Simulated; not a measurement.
What strain does to SrGeO₃ (cubic perovskite)

SrGeO₃ in the cubic perovskite structure, relaxed with r2SCAN in a plane-wave code. The symmetry is Pm-3m (No. 221, cubic); a = 3.803 Å in the conventional setting, 11.00 Å³ an atom. Sr is surrounded by 12 O at 2.69 Å; Ge is surrounded by 6 O at 1.90 Å; O is surrounded by 2 Ge at 1.90 Å and 4 Sr at 2.69 Å.

The axes x, y and z are those of this cell:
```xyz
5
Lattice="3.8028 0.0000 0.0000 0.0000 3.8028 0.0000 0.0000 0.0000 3.8028" Properties=species:S:1:pos:R:3 pbc="T T T"
Sr    0.0000    0.0000    0.0000
Ge    1.9014    1.9014    1.9014
O     1.9014    1.9014    0.0000
O     1.9014    0.0000    1.9014
O     0.0000    1.9014    1.9014
```

Unstrained: The PBE gap is indirect, 0.302 eV (R to Γ), below the direct gap of 1.066 eV at Γ. r2SCAN gives an indirect gap of 0.952 eV, from R to Γ; the least direct gap is 1.712 eV at Γ. HSE06 gives an indirect gap of 2.014 eV, from R to Γ; the least direct gap is 2.737 eV at Γ. Meshes: PBE 6×6×6, r2SCAN 6×6×6, HSE06 4×4×4. Strains are changes of length per length. After each strain the atoms were relaxed again with r2SCAN within the symmetry that the strain leaves, so tilts or polar shifts that break it weren't tested; points keep the names that they have in the unstrained zone. Simulation only: spin-unpolarised, and no claim that this is the phase found in nature.

Changes of the least gap in eV (an overlap counts as a negative gap):

| strain | volume change (%) | space group | PBE | r2SCAN | HSE06 | energy rise, r2SCAN (meV/atom) |
| --- | --- | --- | --- | --- | --- | --- |
| uniaxial -1.0 % along x | -1.0 | P4/mmm | +0.121 | +0.128 | +0.138 | 1.2 |
| epitaxial -0.5 % in the xy plane, free normal strain +0.38 % | -0.6 | P4/mmm | +0.066 | +0.070 | +0.077 | 0.6 |
| epitaxial +2.5 % in the xy plane, free normal strain -1.71 % | +3.3 | P4/mmm | -0.376 | -0.417 | -0.440 | 14.3 |
| uniaxial -3.0 % along z | -3.0 | P4/mmm | +0.382 | +0.404 | +0.433 | 11.4 |

Uniaxial -1.0 % along x, other directions held. HSE06: the gap goes from 2.014 to 2.152 eV (+0.138 eV). Stress change with r2SCAN, compression positive: xx +3.49, yy +1.27, zz +1.27 GPa.

Epitaxial -0.5 % in the xy plane, free normal strain +0.38 %. HSE06: the gap goes from 2.014 to 2.091 eV (+0.077 eV). Stress change with r2SCAN, compression positive: xx +1.86, yy +1.86, zz -0.01 GPa.

Epitaxial +2.5 % in the xy plane, free normal strain -1.71 %. PBE: gap 0.30 before, none (overlap 0.07) after (eV); it has closed. HSE06: the gap goes from 2.014 to 1.574 eV (-0.440 eV). Stress change with r2SCAN, compression positive: xx -8.00, yy -8.00, zz -0.04 GPa.

Uniaxial -3.0 % along z, other directions held. HSE06: the gap goes from 2.014 to 2.447 eV (+0.433 eV). Stress change with r2SCAN, compression positive: xx +4.06, yy +4.06, zz +11.59 GPa.

Spin-orbit coupling is left out.

The meshes of the hybrids are coarse, so their gaps aren't converged to the digits shown.

Wall-clock times with 5 atoms in the input: PBE single point (5 runs), 2 to 3.4 s each; r2SCAN single point (5 runs), 4.1 to 6.9 s each; HSE06 single point (5 runs), 41 to 48 s each. They ran on 4 threads of AMD EPYC (Zen 3). Launch command: `dft run input.yaml --threads 4 --pin off --max-ram 4608MiB --backend cpu --events-out ev --progress --plain --runs-dir out`. Each time covers all that its run computed. The hosts were shared, and the program was a development build.
